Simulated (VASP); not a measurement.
**Al2GaN3: relaxation of cell and atoms with PBE**

Al2GaN3:

```
CELL_PARAMETERS angstrom
4.41627 0.00000 0.00000
-2.20814 3.82461 0.00000
0.00000 0.00000 5.26689
ATOMIC_POSITIONS crystal
Al 0.33333 0.66667 0.23351
Al 0.66667 0.33333 0.76649
Ga 0.00000 0.00000 0.50000
N 0.33333 0.66667 0.72830
N 0.66667 0.33333 0.27170
N 0.00000 0.00000 0.00000
```

The cell was built by a generator and needn't be a form met in nature.

```json
{
 "Program": "VASP 6.6.1",
 "Task": "relaxation of cell and atoms",
 "Functional": "PBE",
 "Potentials or basis": "VASP PAW PBE potentials, release 64 (Al, Ga_d, N)",
 "Cutoff": "520 eV",
 "k mesh": "4 × 4 × 3",
 "Occupations": "gaussian, width 0.15 eV",
 "Spin": "no spin polarisation",
 "Further INCAR settings": "PREC = Normal; ALGO = Fast; EDIFF = 0.0001; IBRION = 2; EDIFFG = -0.08; NSW = 24; ISIF = 3"
}
```

* Relaxed volume: 11.51 Å³/atom
* Relaxed cell: a = 4.739 Å, b = 4.739 Å, c = 3.550 Å, α = 90.00°, β = 90.00°, γ = 120.00°
* Space group after relaxing (to 0.05 Å): P-3m1 (No. 164)
* Energy gained by relaxing: 1137.7 meV/atom
* Ionic steps: 24
* Pressure after relaxing: 0.1 GPa
* Largest force after relaxing: 0.072 eV/Å
* Band gap on the k mesh: none (metal or under the smearing width)

Forces on the atoms (eV/Å):
```
Al   0.000  0.000  0.072
Al   0.000  0.000 -0.072
Ga   0.000  0.000  0.000
N    0.000  0.000 -0.069
N    0.000  0.000  0.069
N    0.000  0.000  0.000
```

Stress tensor (GPa, compression positive):
```
-0.45  0.00  0.00
 0.00 -0.45  0.00
 0.00  0.00  1.10
```

Step by step:
```
step  energy change (eV)  largest force (eV/Å)  pressure (GPa)  volume (Å³)
   1              0.0000                1.0448          -26.22        88.96
   2             -3.9006                2.3256           -6.82        61.22
   3             -4.0180                2.5424            2.75        57.60
   4             -4.8484                1.0542            8.48        55.05
   5             -5.0174                1.6986           17.97        53.05
   6             -5.5417                2.1488            9.54        55.82
   7             -6.1085                3.2796            4.79        61.22
   8             -6.2034                3.9780            1.93        64.93
   9             -6.4588                1.1555            1.13        63.27
  10             -6.6155                1.2340            3.69        64.38
  11             -6.6584                1.3269            6.83        65.26
  12             -6.7469                0.4067            3.47        67.12
  13             -6.7672                0.8769            1.59        68.37
  14             -6.7896                0.3464           -0.90        69.19
  15             -6.7906                0.3060           -1.25        69.39
  16             -6.7982                0.3527           -0.78        69.30
  17             -6.8117                0.4808            0.27        69.05
  18             -6.8130                0.5491            0.93        68.95
  19             -6.8174                0.4355            0.83        68.96
  20             -6.8247                0.0350            0.48        68.99
  21             -6.8251                0.0987            0.46        69.00
  22             -6.8251                0.1394            0.33        69.00
  23             -6.8251                0.1248            0.42        69.00
  24             -6.8263                0.0722            0.07        69.05
```

Final structure:
```
Al Ga N
1.0
     4.73915    0.00000    0.00000
    -2.36957    4.10422    0.00000
     0.00000    0.00000    3.55005
Al Ga N
2 1 3
Direct
  0.33333 0.66667 0.18016
  0.66667 0.33333 0.81984
  0.00000 0.00000 0.50000
  0.33333 0.66667 0.68093
  0.66667 0.33333 0.31907
  0.00000 0.00000 0.00000
```

Levels at points of the mesh, in eV from the Fermi level:
| k point | band 14 | band 15 | band 16 | band 17 | band 18 | band 19 | band 20 | band 21 |
| --- | --- | --- | --- | --- | --- | --- | --- | --- |
| (0.00, 0.00, 0.00) | -4.30 | -3.60 | -0.44 | -0.02 | -0.02 | 2.56 | 3.33 | 5.34 |
| (0.50, 0.00, 0.00) | -3.76 | -1.19 | -0.90 | -0.71 | 0.66 | 2.77 | 3.39 | 5.59 |

Run time: 2.6 min on 2 MPI ranks on Intel(R) Xeon(R) Platinum 8259CL CPU @ 2.50GHz (Skylake/Cascade Lake) (shared host), peak memory 0.16 GiB a rank.

Caveat: the k mesh is coarse (spacing up to 0.41 Å⁻¹), so the values aren't converged; the volume moved by over 15 % at a fixed basis, so the end points are rough; the relaxation stopped at a loose force limit of 0.08 eV/Å, so its end isn't a converged minimum.
